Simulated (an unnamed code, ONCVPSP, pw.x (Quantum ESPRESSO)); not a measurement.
**From atom to crystal: ONCV potential for Si**

- Element: silicon (Si)
- Generator: ONCVPSP 4.0.1
- Type: optimised norm-conserving Vanderbilt (ONCV)
- Functional: PBE
- Relativity: scalar-relativistic
- Frozen core: [Ne]
- Valence charge: 4
- Reference configuration: 3s2 (charge +2)
- Partial waves: 3s: rc 1.75 bohr, ncon 4, nbas 7, qcut 4.1 1/bohr, 2 projectors, debl 2.2 Ha; p scattering state at 0.47 Ha: rc 1.65 bohr, ncon 5, nbas 9, qcut 5 1/bohr, 2 projectors, debl 3.3 Ha
- Local potential: polynomial inside 1.15 bohr (lpopt 5, dvloc0 2 Ha)
- Core correction: Teter function, fcfact 4.25, rcfact 1.1

In the p channel the program set the typed energies aside and used 0.050, 3.350 Ha.

Crystal test: bcc Si in pw.x 7.5, no spin, 15³ k-points, Fermi–Dirac smearing 0.01 Ry, cutoffs 60/240 Ry. The lattice is a test structure that the element need not adopt, and mesh and smearing are coarse.

pw.x input:

```
&control
  calculation='scf', prefix='x', pseudo_dir='./', outdir='./tmp', tstress=.true., disk_io='none'
/
&system
  ibrav=0, nat=1, ntyp=1, ecutwfc=60, ecutrho=240, nbnd=9,
  occupations='smearing', smearing='fd', degauss=0.01
/
&electrons
  conv_thr=1e-09, mixing_beta=0.4, electron_maxstep=70
/
ATOMIC_SPECIES
Si 1.0 Si.UPF
CELL_PARAMETERS angstrom
  -1.53943562 1.53943562 1.53943562
  1.53943562 -1.53943562 1.53943562
  1.53943562 1.53943562 -1.53943562
ATOMIC_POSITIONS crystal
Si 0.0000 0.0000 0.0000
K_POINTS automatic
15 15 15 0 0 0
```

```bash
pw.x < Si.scf.in > Si.scf.out
```

Task: How does the run end?

Result: It converges; the pressure is 3.12 GPa against 0.35 GPa from all-electron LAPW. This is a poor potential for the solid. The log shows:

```
     number of electrons       =         4.00
     number of Kohn-Sham states=            9
     kinetic-energy cutoff     =      60.0000  Ry
     charge density cutoff     =     240.0000  Ry
     scf convergence threshold =      1.0E-09
     Exchange-correlation= PBE
     number of k points=   120  Fermi-Dirac smearing, width (Ry)=  0.0100
     iteration #  1     ecut=    60.00 Ry     beta= 0.40
     total energy              =      -8.17398464 Ry
     estimated scf accuracy    <       0.14135374 Ry
     iteration #  2     ecut=    60.00 Ry     beta= 0.40
     total energy              =      -8.15947000 Ry
     estimated scf accuracy    <       0.04642665 Ry
     iteration #  3     ecut=    60.00 Ry     beta= 0.40
     total energy              =      -8.16121821 Ry
     estimated scf accuracy    <       0.00008461 Ry
     iteration #  4     ecut=    60.00 Ry     beta= 0.40
     total energy              =      -8.16129351 Ry
     estimated scf accuracy    <       0.00000435 Ry
     iteration #  5     ecut=    60.00 Ry     beta= 0.40
     total energy              =      -8.16129390 Ry
     estimated scf accuracy    <       0.00000085 Ry
     iteration #  6     ecut=    60.00 Ry     beta= 0.40
     total energy              =      -8.16129393 Ry
     estimated scf accuracy    <          1.8E-09 Ry
     iteration #  7     ecut=    60.00 Ry     beta= 0.40
     the Fermi energy is    10.4963 ev
!    total energy              =      -8.16129393 Ry
     estimated scf accuracy    <          4.7E-11 Ry
     smearing contrib. (-TS)   =      -0.00182802 Ry
     The total energy is F=E-TS. E is the sum of the following terms:
     one-electron contribution =       4.62476310 Ry
     hartree contribution      =       0.03036074 Ry
     xc contribution           =      -2.80676932 Ry
     ewald contribution        =     -10.00782044 Ry
     convergence has been achieved in   7 iterations
          total   stress  (Ry/bohr**3)                   (kbar)     P=       31.22
     Message from routine punch:
     Nothing written, as per user request (disk_io='none')
```

Time and hardware: one of the runs behind this, made with ONCVPSP, took 8.8 s (wall time) on one thread of Intel Xeon at 2.6 GHz. Command: `oncvpsp.x < Si.dat > Si.out`. The host was shared with other jobs.
